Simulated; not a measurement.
Computed with DFT PBE, scalar-relativistic, plane waves, PAW. Cutoff 420 eV, Γ-centred meshes of about 0.25 Å⁻¹ or finer for metals and 0.3 Å⁻¹ for insulators (2π included), Gaussian smearing. No spin polarisation.

Relaxed structures of Sr2Pb3WC2, with energies over the first row. Coordination counts Pb, Sr or W atoms around C (for each partner element, those within 1.25 times its shortest distance or 1.15 times the sum of covalent radii, where it is the nearest in units of that sum or under 1.3; a plus sign parts groups by distance over the sum of covalent radii).

```
#    form                     sites  V (Å³/atom)  coordination  ΔE (meV/atom)
1   P-62m  Sr 2d; Pb 3f; W 1a; C 2e         27.1           C 1              0
2  P6/mmm  Sr 2d; Pb 3f; W 1a; C 2e         25.4           C 1             14
```

A further structure, relaxed alike:

```
Sr Pb W C
1.0
     5.35185    0.00000    0.00000
    -2.67592    4.63484    0.00000
     0.00000    0.00000    8.30269
Sr Pb W C
2 3 1 2
Cartesian
  0.0000 3.0899 2.8128
  2.6759 1.5449 2.8128
  0.0000 3.0899 6.0688
  2.6759 1.5449 6.0688
  0.0000 0.0000 7.9285
  0.0000 0.0000 5.0435
  0.0000 0.0000 1.7872
  0.0000 0.0000 3.1442
```

Task: Where does it fall in the ranking, and at what energy?

Result: It is the highest, 177 meV/atom above row 1, with space group P6mm (No. 183) and 25.7 Å³/atom. Counting Pb, Sr or W atoms around C, this cell has C 1+6 and row 1 has C 1. This cell and row 1 both hold C–C pairs. Sr is surrounded by 3 Sr at 3.09 Å, 6 C at 3.11–3.26 Å, 1 Pb at 3.26 Å and 3 W at 3.81 Å; Pb on a site of symmetry 3m has 3 Pb at 3.09 Å, 3 W at 3.26 Å, 1 Sr at 3.26 Å and 3 Pb at 3.61 Å; around W lie 1 C at 1.90 Å, 1 Pb at 2.89 Å, 6 Pb at 3.26 Å, 1 C at 3.26 Å and 6 Sr at 3.81 Å; C on its first site has 1 C at 1.36 Å, 1 Pb at 2.16 Å, 6 Sr at 3.26 Å and 1 W at 3.26 Å; 2 more sites not described.

Even the lowest cell shown lies +0.50 eV/atom against the elements' standard structures at this level. The k mesh leaves some 4 meV/atom of noise in the energy of each metallic cell. These runs have no spin–orbit coupling, which can matter for Pb and W. A magnetic state wasn't ruled out in cells without spin, among them P-62m, P6/mmm. With atoms moved at random, row 1 (by 0.38 eV/atom) fell into a lower structure. Row 2 and the further cell had no clear such test and can be saddle points. Some candidate types were left out of the draw beforehand, so a known form may be missing.

Wall-clock times, where recorded: PBE cell relaxation (3 runs, 8 atoms), 59 s to 2.1 min each on one thread; PBE phonon run, 7.6 min on 3 threads. They ran on Intel Xeon 6975P-C (Granite Rapids). Launch command of the longest: `dft run input.yaml --threads 3 --pin off --max-ram 7680MiB --backend cpu --events-out ev --progress --plain --runs-dir out`. This isn't a like-for-like benchmark. The hosts were shared with other jobs. The program was a development build.
